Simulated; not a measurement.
Method: DFT PBE, scalar-relativistic, plane waves, PAW. All cells share a 420 eV cutoff and Γ-centred k meshes spaced at most about 0.3 Å⁻¹ (2π included). No spin polarisation in the final relaxations.

Temperature and zero-point effects are left out. All come from trial cells, and lower structures may exist.

Question: These unrelaxed guesses for Al₂O₃ are each relaxed within their symmetry. Order them by the energy at which they end, lowest first.
A.

```cif
data_structure
_symmetry_space_group_name_H-M 'C2/c'
_symmetry_Int_Tables_number 15
_cell_length_a 4.5842
_cell_length_b 7.8519
_cell_length_c 4.5127
_cell_angle_alpha 90.000
_cell_angle_beta 109.610
_cell_angle_gamma 90.000
_cell_volume 153.01
loop_
_atom_site_label
_atom_site_type_symbol
_atom_site_symmetry_multiplicity
_atom_site_Wyckoff_symbol
_atom_site_fract_x
_atom_site_fract_y
_atom_site_fract_z
_atom_site_occupancy
Al1 Al 4 e 0.50000 0.41306 0.25000 1
Al2 Al 4 e 0.50000 0.24922 0.75000 1
O1 O 8 f 0.24294 0.91508 0.00020 1
O2 O 4 c 0.25000 0.25000 0.00000 1
```

B.

```cif
data_structure
_symmetry_space_group_name_H-M 'Immm'
_symmetry_Int_Tables_number 71
_cell_length_a 2.5992
_cell_length_b 3.7007
_cell_length_c 8.0751
_cell_angle_alpha 90.000
_cell_angle_beta 90.000
_cell_angle_gamma 90.000
_cell_volume 77.67
loop_
_atom_site_label
_atom_site_type_symbol
_atom_site_symmetry_multiplicity
_atom_site_Wyckoff_symbol
_atom_site_fract_x
_atom_site_fract_y
_atom_site_fract_z
_atom_site_occupancy
Al1 Al 4 i 0.00000 0.00000 0.66236 1
O1 O 2 d 0.00000 0.50000 0.00000 1
O2 O 4 j 0.00000 0.50000 0.67644 1
```

Answer: B (ends in Immm, 0 meV/atom), A (ends in C2/c, 27 meV/atom).

Cells relaxed within their symmetry can be saddle points. The part of the Crystallography Open Database at hand lists Al2O3 in space groups No. 1, 12, 33, 167; no cell shown has one of them. Some types were kept out of the candidates beforehand, so the set may lack a known form.

Of two of the runs behind this (PBE cell relaxation; inputs of 5 to 10 atoms), the shorter needed 19 s of wall time and the longer 33 s, on one thread of Intel Xeon Platinum 8488C (Sapphire Rapids). Launch command: `dft run input.yaml --threads 1 --pin off --max-ram 2560MiB --backend cpu --events-out ev --progress --plain --runs-dir out`. The hosts were shared with other jobs. The program was a development build.
